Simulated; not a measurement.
HfSnO₄ on the sites of monoclinic HfO2 (relaxed group P2/c), relaxed with r2SCAN. The symmetry is P2/c (No. 13, monoclinic); conventional cell a = 4.829 Å, b = 5.740 Å, c = 5.235 Å, β = 91.1°, 12.09 Å³ an atom. Around Hf lie 6 O at 2.05–2.15 Å; around Sn lie 6 O at 2.03–2.12 Å; around O lie 1 Hf at 2.05 Å and 2 Sn at 2.07–2.12 Å; around O lie 1 Sn at 2.03 Å and 2 Hf at 2.07–2.15 Å.

```
Hf Sn O
1.0
     5.21719    0.04882    0.42328
     0.04871    4.82860    0.00569
    -0.46415   -0.00205    5.72107
Hf Sn O
2 2 8
Direct
  0.25000 0.50000 0.67330
  0.75000 0.50000 0.32670
  0.75000 0.00000 0.83345
  0.25000 0.00000 0.16655
  0.42483 0.77316 0.89211
  0.58270 0.27268 0.60866
  0.57517 0.22684 0.10789
  0.41730 0.72732 0.39134
  0.08270 0.27268 0.39134
  0.92484 0.77316 0.10789
  0.91730 0.72732 0.60866
  0.07516 0.22684 0.89211
```

3 runs of a PAW code on this cell differ in the functional (and in the settings that go with it). Levels are in eV from each run's valence top; v1 is the last filled band, c1 the first empty one.

Run A, mean stress -0.6 GPa (compression positive):

| point | v5 | v3 | v1 | c1 | c2 | c3 |
| --- | --- | --- | --- | --- | --- | --- |
| Γ | -0.65 | -0.24 | -0.04 | 5.95 | 7.31 | 8.46 |
| Z | -0.76 | -0.42 | -0.04 | 7.30 | 7.67 | 8.33 |
| D | -0.88 | -0.47 | -0.39 | 7.32 | 7.32 | 8.51 |
| B | -0.67 | -0.30 | -0.27 | 6.55 | 6.55 | 8.36 |
| A | -0.74 | -0.37 | -0.26 | 7.45 | 7.45 | 8.28 |
| E | -1.00 | -0.71 | -0.39 | 7.25 | 7.25 | 8.72 |

Run B, mean stress -0.6 GPa (compression positive):

| point | v5 | v3 | v1 | c1 | c2 | c3 |
| --- | --- | --- | --- | --- | --- | --- |
| Γ | -0.65 | -0.24 | -0.05 | 5.20 | 6.54 | 7.69 |
| Z | -0.76 | -0.43 | -0.05 | 6.53 | 6.90 | 7.56 |
| D | -0.88 | -0.47 | -0.39 | 6.55 | 6.55 | 7.73 |
| B | -0.67 | -0.30 | -0.27 | 5.78 | 5.78 | 7.59 |
| A | -0.74 | -0.37 | -0.26 | 6.68 | 6.68 | 7.50 |
| E | -1.00 | -0.71 | -0.38 | 6.48 | 6.48 | 7.94 |

Run C, mean stress 0.0 GPa (compression positive):

| point | v5 | v3 | v1 | c1 | c2 | c3 |
| --- | --- | --- | --- | --- | --- | --- |
| Γ | -0.64 | -0.25 | -0.07 | 4.12 | 5.36 | 6.42 |
| Z | -0.78 | -0.52 | -0.06 | 5.34 | 5.71 | 6.30 |
| D | -0.92 | -0.46 | -0.39 | 5.35 | 5.35 | 6.46 |
| B | -0.66 | -0.32 | -0.28 | 4.64 | 4.64 | 6.32 |
| A | -0.76 | -0.37 | -0.25 | 5.48 | 5.48 | 6.23 |
| E | -0.98 | -0.68 | -0.37 | 5.29 | 5.29 | 6.64 |

**Question.** Match the runs to r2SCAN, HSE06, PBE0.

**Answer.** A is PBE0, B is HSE06, C is r2SCAN. In order of the gap: r2SCAN 4.12, HSE06 5.20, PBE0 5.95 eV. The stress vanishes for r2SCAN, which relaxed the cell.

No spin polarisation. The prototype was imposed, so other structures may be more stable.

No spin-orbit coupling is included; it can move band edges with weight on the heavy atoms by tenths of an eV.

The program warns that its thresholds are loose for a hybrid's stress.

The meshes of the hybrids are coarse, so their gaps aren't converged to the digits shown.

Wall-clock times with 12 atoms in the input: r2SCAN single point, 9.5 s; PBE band structure, 21 s; r2SCAN relaxation, 32 s; HSE06 single point, 1.9 min; PBE0 single point, 2 min; PBE relaxation, 5.7 min. They ran on one NVIDIA H100 GPU, with 2 threads of AMD EPYC 7R13 (Zen 3). The times give a sense of scale, and aren't a controlled comparison. The hosts were shared, and the program was a development build.
